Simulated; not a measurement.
# ZrSe2: band gap under strain, part 2 of 2

Plane waves, PAW. The steps go on from the part before.

## (4) -1.1 % biaxial strain in x and y, z held: HSE06

input.yaml reads:

```yaml
crystal:
  lattice:
    - [3.7449278391, 0.0, 0.0]
    - [-1.8724639196, 3.243202644, 0.0]
    - [0.0, 0.0, 6.1800627021]
  atoms:
    - { symbol: Zr, position: [0.0, 0.0, 0.0] }
    - { symbol: Se, position: [0.3333333333, 0.6666666667, 0.2567758311] }
    - { symbol: Se, position: [0.6666666667, 0.3333333333, 0.7432241689] }
kpoints:
  mp_grid: { grid: [6, 6, 4] }
  band_path:
    path:
      - [0.0, 0.0, 0.0]
      - [0.5, 0.0, 0.0]
      - [0.3333333333, 0.3333333333, 0.0]
      - [0.0, 0.0, 0.5]
      - [0.5, 0.0, 0.5]
      - [0.3333333333, 0.3333333333, 0.5]
      - [0.05, 0.0, 0.0]
    npoints: 1
hamiltonian:
  xc: hse06
scf:
  occupations: { method: fixed }
  n_extra_bands: 4
output:
  forces: true
  stress: true
  eigenvalues: true
```

The program printed, shortened:

```text
Warning: output.stress: scf.convergence.dr2_threshold = 1e-7 eV (the SCF's general default) is looser than the 3e-10 eV advised for a printed stress (1e-10 eV for each atom of the cell: 3). What an SCF threshold leaves in a stress goes as its square root, and in the free energy as the [...]
Warning: output.stress: scf.exx.energy_threshold = 1e-6 eV is looser than the 3e-8 eV advised for a stress under a hybrid functional (1e-8 eV for each atom of the cell: 3). Every SCF of the exchange loop can meet its threshold on dr2 while the loop round them stops early: no threshold on [...]
Warning: RAYON_NUM_THREADS=4 ignored (pool sized by the plan → 4); use --threads N
scf.n_extra_bands = 4 over 22 filled bands (N_el = 44.0): the run solves 26 bands
[...]
Pseudopotentials: kind: paw
Pseudopotential: Zr, paw, valence charge 12, recommended cutoff 420 eV (normal), Zr.paw
Pseudopotential: Se, paw, valence charge 16, recommended cutoff 420 eV (normal), Se.paw
Functional definition: HSE06
[...]
davidson cushion auto → on  (no smearing: the cushion is to keep the highest requested band from converging to the state above it; pin scf.eigensolver.cushion to override)
[...]
the search or the solves at the SCF's close seem to have found levels that the self-consistency loop had missed (the run counts 1). By its estimate they hold under 1e-12 electrons; where the run keeps them, the occupations were computed again with them
NSCF: frozen V_eff on 7 k-points
hybrid SCF converged: 3 outer / 15 inner (+5 warm-up), last move |dexx| = 5.78e-10 eV, tail = 5.10e-10 eV
Stability not checked: this state was not tested for a lower state beside it, because the functional holds exact exchange (a hybrid, or Hartree-Fock), whose exchange loop this test does not read (fock_operator; see scf.lower_state_search)
Free energy (F): -15131.627496 eV
Frozen-core exchange: fock
[...]
E sigma→0 (E₀):  -15131.627496 eV
Fermi energy:    8.762547 eV
[...]
--- Forces (eV/Å), atoms counted from 1 ---
  atom   1  Zr    -0.00000000     0.00000000     0.00000000
  atom   2  Se     0.00000000     0.00000000    -0.14191543
  atom   3  Se    -0.00000000     0.00000000     0.14191543
[...]
--- Stress (GPa, compression-positive) ---
        1.858317      -0.000000       0.000000
       -0.000000       1.858317       0.000000
       -0.000000       0.000000       0.826184
  P = ⅓ Tr σ = 1.5143 GPa (15.143 kbar)
--- Band table (eV; the first three rows and the last of 24) ---
[... band rows left out ...]
[...]
```

Wall time 2.2 min (4 threads of an Arm CPU, shared host); peak memory 2.1 GiB.

The HSE06 gap is 0.83 eV and indirect (Γ to L), with 1.80 eV as the least direct one.

## (5) -5.3 % strain along z alone: PBE

The symmetry is P-3m1 (No. 164, trigonal); conventional cell a = 3.788 Å, c = 5.852 Å, 24.24 Å³ an atom. Near Zr stand 6 Se at 2.68 Å; near Se stand 3 Zr at 2.68 Å.

input.yaml reads:

```yaml
crystal:
  lattice:
    - [3.7881123196, 0.0, 0.0]
    - [-1.8940561598, 3.2806015011, 0.0]
    - [0.0, 0.0, 5.8519013726]
  atoms:
    - { symbol: Zr, position: [0.0, 0.0, 0.0] }
    - { symbol: Se, position: [0.3333333333, 0.6666666667, 0.2650412395] }
    - { symbol: Se, position: [0.6666666667, 0.3333333333, 0.7349587605] }
kpoints:
  mp_grid: { grid: [12, 12, 4] }
  band_path:
    path:
      - [0.0, 0.0, 0.0]
      - [0.5, 0.0, 0.0]
      - [0.3333333333, 0.3333333333, 0.0]
      - [0.0, 0.0, 0.5]
      - [0.5, 0.0, 0.5]
      - [0.3333333333, 0.3333333333, 0.5]
      - [0.05, 0.0, 0.0]
    npoints: 1
hamiltonian:
  xc: pbe
scf:
  occupations: { method: fermi_dirac, width: 0.02 }
  n_extra_bands: 4
output:
  forces: true
  stress: true
  eigenvalues: true
```

The program printed, shortened:

```text
Warning: RAYON_NUM_THREADS=4 ignored (pool sized by the plan → 4); use --threads N
scf.n_extra_bands = 4 over 22 filled bands (N_el = 44.0): the run solves 26 bands
[...]
Pseudopotentials: kind: paw
Pseudopotential: Zr, paw, valence charge 12, recommended cutoff 420 eV (normal), Zr.paw
Pseudopotential: Se, paw, valence charge 16, recommended cutoff 420 eV (normal), Se.paw
Functional definition: PBE
[...]
Crystal: 3 atoms, lattice volume = 72.723 Å³
Basis set: ecut = 420 eV, 1435 PW (Γ), exchange–correlation on 54×54×80 points (8 copies of the dense FFT grid, shifted against one another)
Bands: 26, of which v1, the nominal top of the filled ones, is band 22 counted from 1 (21 counted from 0)
Symmetry: 12 space group operations
Space group: P-3m1 (ITA 164), of the structure as read, at distance tolerance 4.2e-5 Å
k-points: 69 of 576
[...]
SCF iter   1: F=—  HF=-15125.973279 eV  |F-HF|=—  |Δ(HF+E_count)|=         —  Δρ=1.33e-3  dr2=1.42e-3  ethr=1.77e-3  ⟨swp⟩=6.1  Hψ=6840  notcnv=0
[...]
SCF iter   6: F=-15125.973713 eV  HF=-15125.973713 eV  |F-HF|=3.60e-8  |Δ(HF+E_count)|=   3.09e-7  Δρ=7.00e-6  dr2=3.74e-8  ethr=2.27e-10  ⟨swp⟩=5.2  Hψ=7530  notcnv=0
[...]
NSCF: frozen V_eff on 7 k-points
SCF converged after 6 iterations
Free energy (F): -15125.973713 eV
[...]
E sigma→0 (E₀):  -15125.973575 eV
Entropy (-TS):   -0.000276 eV (-0.092 meV/atom)
Fermi energy:    9.977735 eV
[...]
--- Forces (eV/Å), atoms counted from 1 ---
  atom   1  Zr    -0.00000000     0.00000000     0.00000000
  atom   2  Se     0.00000000    -0.00000000     0.15171030
  atom   3  Se    -0.00000000     0.00000000    -0.15171030
[...]
--- Stress (GPa, compression-positive) ---
        1.874613       0.000000       0.000000
        0.000000       1.874613       0.000000
        0.000000      -0.000000       5.123099
  P = ⅓ Tr σ = 2.9574 GPa (29.574 kbar)
--- Band table (eV; the first three rows and the last of 69) ---
[... band rows left out ...]
[...]
```

Wall time 3.5 s (4 threads of an Arm CPU, shared host); peak memory 0.43 GiB.

With PBE the last filled band overlaps the next by 0.03 eV, so there is no gap.

Levels at the named points, in eV from the top of band v (v: the last filled band by count, c: the next):

| point | v−1 | v | c | c+1 |
| --- | --- | --- | --- | --- |
| Γ | -0.40 | 0.00 | 0.69 | 0.69 |
| M | -2.74 | -1.92 | 0.15 | 2.17 |
| K | -2.73 | -1.98 | 1.32 | 2.29 |
| A | -0.73 | -0.73 | 0.64 | 0.64 |
| L | -1.34 | -1.13 | -0.03 | 2.16 |
| H | -2.30 | -2.30 | 1.42 | 1.78 |

## (6) -5.3 % strain along z alone: r2SCAN

Changes to input.yaml since step 5:

```diff
@@ -22,3 +22,3 @@
 hamiltonian:
-  xc: pbe
+  xc: r2scan
 scf:
```

The program printed, shortened:

```text
Warning: RAYON_NUM_THREADS=4 ignored (pool sized by the plan → 4); use --threads N
scf.n_extra_bands = 4 over 22 filled bands (N_el = 44.0): the run solves 26 bands
[...]
Pseudopotentials: kind: paw
Pseudopotential: Zr, paw, valence charge 12, recommended cutoff 500 eV (meta_gga), Zr.paw
Pseudopotential: Se, paw, valence charge 16, recommended cutoff 500 eV (meta_gga), Se.paw
Functional definition: r2SCAN
[...]
Crystal: 3 atoms, lattice volume = 72.723 Å³
Basis set: ecut = 500 eV, 1797 PW (Γ), exchange–correlation on 120×120×180 points (64 copies of the dense FFT grid, shifted against one another)
Bands: 26, of which v1, the nominal top of the filled ones, is band 22 counted from 1 (21 counted from 0)
Symmetry: 12 space group operations
Space group: P-3m1 (ITA 164), of the structure as read, at distance tolerance 4.2e-5 Å
k-points: 69 of 576
[...]
SCF iter   1: F=—  HF=-15155.954657 eV  |F-HF|=—  |Δ(HF+E_count)|=         —  Δρ=1.09e-2  dr2=2.43e-1  dr2_τ=2.34e-2  ethr=1.77e-3  ⟨swp⟩=5.6  Hψ=6720  notcnv=0
[...]
SCF iter   7: F=-15155.943771 eV  HF=-15155.943771 eV  |F-HF|=1.89e-8  |Δ(HF+E_count)|=   1.85e-7  Δρ=5.64e-6  dr2=5.59e-8  dr2_τ=1.87e-9  ethr=2.27e-10  ⟨swp⟩=5.6  Hψ=7861  notcnv=0
[...]
NSCF: frozen V_eff on 7 k-points
SCF converged after 7 iterations
Free energy (F): -15155.943771 eV
[...]
E sigma→0 (E₀):  -15155.943769 eV
Entropy (-TS):   -0.000003 eV (-0.001 meV/atom)
Fermi energy:    9.922652 eV
[...]
--- Forces (eV/Å), atoms counted from 1 ---
  atom   1  Zr    -0.00000000     0.00000000     0.00000000
  atom   2  Se     0.00000000    -0.00000000    -0.03726059
  atom   3  Se     0.00000000     0.00000000     0.03726059
[...]
--- Stress (GPa, compression-positive) ---
        1.843075       0.000000       0.000000
        0.000000       1.843075       0.000000
        0.000000       0.000000       4.151485
  P = ⅓ Tr σ = 2.6125 GPa (26.125 kbar)
--- Band table (eV; the first three rows and the last of 69) ---
[... band rows left out ...]
[...]
```

Wall time 9 s (4 threads of an Arm CPU, shared host); peak memory 0.62 GiB.

Gap with r2SCAN: 0.26 eV, valence top at Γ, conduction bottom at L. Least direct gap: 0.97 eV.

Stress along x, y, z: 1.84, 1.84, 4.15 GPa (compression positive).

## (7) -5.3 % strain along z alone: HSE06

Changes to input.yaml since step 6:

```diff
@@ -10,3 +10,3 @@
 kpoints:
-  mp_grid: { grid: [12, 12, 4] }
+  mp_grid: { grid: [6, 6, 4] }
   band_path:
@@ -22,3 +22,3 @@
 hamiltonian:
-  xc: r2scan
+  xc: hse06
 scf:
```

The program printed, shortened:

```text
Warning: output.stress: scf.convergence.dr2_threshold = 1e-7 eV (the SCF's general default) is looser than the 3e-10 eV advised for a printed stress (1e-10 eV for each atom of the cell: 3). What an SCF threshold leaves in a stress goes as its square root, and in the free energy as the [...]
Warning: output.stress: scf.exx.energy_threshold = 1e-6 eV is looser than the 3e-8 eV advised for a stress under a hybrid functional (1e-8 eV for each atom of the cell: 3). Every SCF of the exchange loop can meet its threshold on dr2 while the loop round them stops early: no threshold on [...]
Warning: RAYON_NUM_THREADS=4 ignored (pool sized by the plan → 4); use --threads N
scf.n_extra_bands = 4 over 22 filled bands (N_el = 44.0): the run solves 26 bands
[...]
Pseudopotentials: kind: paw
Pseudopotential: Zr, paw, valence charge 12, recommended cutoff 420 eV (normal), Zr.paw
Pseudopotential: Se, paw, valence charge 16, recommended cutoff 420 eV (normal), Se.paw
Functional definition: HSE06
[...]
Crystal: 3 atoms, lattice volume = 72.723 Å³
Basis set: ecut = 420 eV, 1435 PW (Γ), exchange–correlation on 54×54×80 points (8 copies of the dense FFT grid, shifted against one another)
[...]
Frozen-core exchange: fock
[...]
SCF iter   2: F=-15131.576984 eV  HF=-15131.576984 eV  |F-HF|=7.28e-12  |Δ(HF+E_count)|=  1.69e-10  Δρ=3.57e-7  dr2=9.29e-11  ethr=1.96e-12  ⟨swp⟩=4.0  Hψ=1942  notcnv=0
[...]
hybrid outer 3: dexx = +5.065e-10 eV, tail = 2.08e-10 eV, Δε = 3.07e-5 eV (about 4.16e-6 eV left of the loop's levels), ΔF = 6.74e-5 eV/Å (tail 1.68e-4)
NSCF: frozen V_eff on 7 k-points
hybrid SCF converged: 3 outer / 18 inner (+8 warm-up), last move |dexx| = 5.06e-10 eV, tail = 2.08e-10 eV
Stability not checked: this state was not tested for a lower state beside it, because the functional holds exact exchange (a hybrid, or Hartree-Fock), whose exchange loop this test does not read (fock_operator; see scf.lower_state_search)
Free energy (F): -15131.576984 eV
Frozen-core exchange: fock
[...]
E sigma→0 (E₀):  -15131.576984 eV
Fermi energy:    9.920407 eV
[...]
--- Forces (eV/Å), atoms counted from 1 ---
  atom   1  Zr     0.00000000    -0.00000000     0.00000000
  atom   2  Se    -0.00000000    -0.00000000    -0.10989570
  atom   3  Se     0.00000000     0.00000000     0.10989570
[...]
--- Stress (GPa, compression-positive) ---
        0.971222       0.000000       0.000000
        0.000000       0.971222       0.000000
        0.000000       0.000000       3.603265
  P = ⅓ Tr σ = 1.8486 GPa (18.486 kbar)
--- Band table (eV; the first three rows and the last of 24) ---
[... band rows left out ...]
[...]
```

Wall time 2.1 min (4 threads of an Arm CPU, shared host); peak memory 2 GiB.

HSE06 gives an indirect gap of 0.57 eV, from Γ to L; the least direct gap is 1.38 eV.

## (8) What strain did

This closing draws on all 2 parts.

Least gap in eV (negative: overlap):

| state | PBE | r2SCAN | HSE06 |
| --- | --- | --- | --- |
| -1.1 % biaxial strain in x and y, z held | 0.20 | 0.51 | 0.83 |
| -5.3 % strain along z alone | -0.03 | 0.26 | 0.57 |

In words: In PBE the gap is least under -5.3 % strain along z alone (-0.03 eV) and largest under -1.1 % biaxial strain in x and y, z held (0.20 eV). Under -5.3 % strain along z alone PBE gives no gap, or under 0.02 eV, while HSE06 has one.
